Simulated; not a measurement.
Level of theory: DFT PBE, scalar-relativistic, plane waves, PAW. Settings: cutoff 420 eV, Γ-centred meshes spaced at most about 0.3 Å⁻¹, and about 0.25 Å⁻¹ or finer for metals (2π included), Gaussian smearing. No spin polarisation.

These are static total energies at zero pressure.

Two forms of AlV2N3 were relaxed alike.

A.

```cif
data_structure
_symmetry_space_group_name_H-M 'P-3m1'
_symmetry_Int_Tables_number 164
_cell_length_a 2.9260
_cell_length_b 2.9260
_cell_length_c 7.0545
_cell_angle_alpha 90.000
_cell_angle_beta 90.000
_cell_angle_gamma 120.000
_cell_volume 52.30
loop_
_atom_site_label
_atom_site_type_symbol
_atom_site_symmetry_multiplicity
_atom_site_Wyckoff_symbol
_atom_site_fract_x
_atom_site_fract_y
_atom_site_fract_z
_atom_site_occupancy
Al1 Al 1 b 0.00000 0.00000 0.50000 1
V1 V 2 d 0.66667 0.33333 0.85205 1
N1 N 2 d 0.33333 0.66667 0.66187 1
N2 N 1 a 0.00000 0.00000 0.00000 1
```

B.

```cif
data_structure
_symmetry_space_group_name_H-M 'P6_3/mmc'
_symmetry_Int_Tables_number 194
_cell_length_a 3.3207
_cell_length_b 3.3207
_cell_length_c 12.7945
_cell_angle_alpha 90.000
_cell_angle_beta 90.000
_cell_angle_gamma 120.000
_cell_volume 122.18
loop_
_atom_site_label
_atom_site_type_symbol
_atom_site_symmetry_multiplicity
_atom_site_Wyckoff_symbol
_atom_site_fract_x
_atom_site_fract_y
_atom_site_fract_z
_atom_site_occupancy
Al1 Al 2 c 0.33333 0.66667 0.25000 1
V1 V 4 f 0.33333 0.66667 0.92868 1
N1 N 4 f 0.33333 0.66667 0.08709 1
N2 N 2 d 0.33333 0.66667 0.75000 1
```

**Question.** Which would you expect to be lower, and how large is the difference?

**Answer.** B is lower, by 19 meV/atom. A has Al and V ordered on rock salt sites, space group P-3m1 (No. 164), 8.7 Å³/atom and no gap on its mesh; B has space group P6_3/mmc (No. 194), 10.2 Å³/atom and no gap. Counting N atoms around Al and V (those within 1.25 times the shortest such distance or 1.15 times the sum of covalent radii, 1.27 where that leaves under three; a plus sign parts nearer from farther groups), A has Al 6, V 6 and B has Al 5, V 4+1. The lower one is the more open, so pressure narrows the difference. Both come from invented guesses.

The k mesh leaves some 4 meV/atom of noise in the energy of each metallic cell. Cells relaxed within their symmetry can be saddle points.
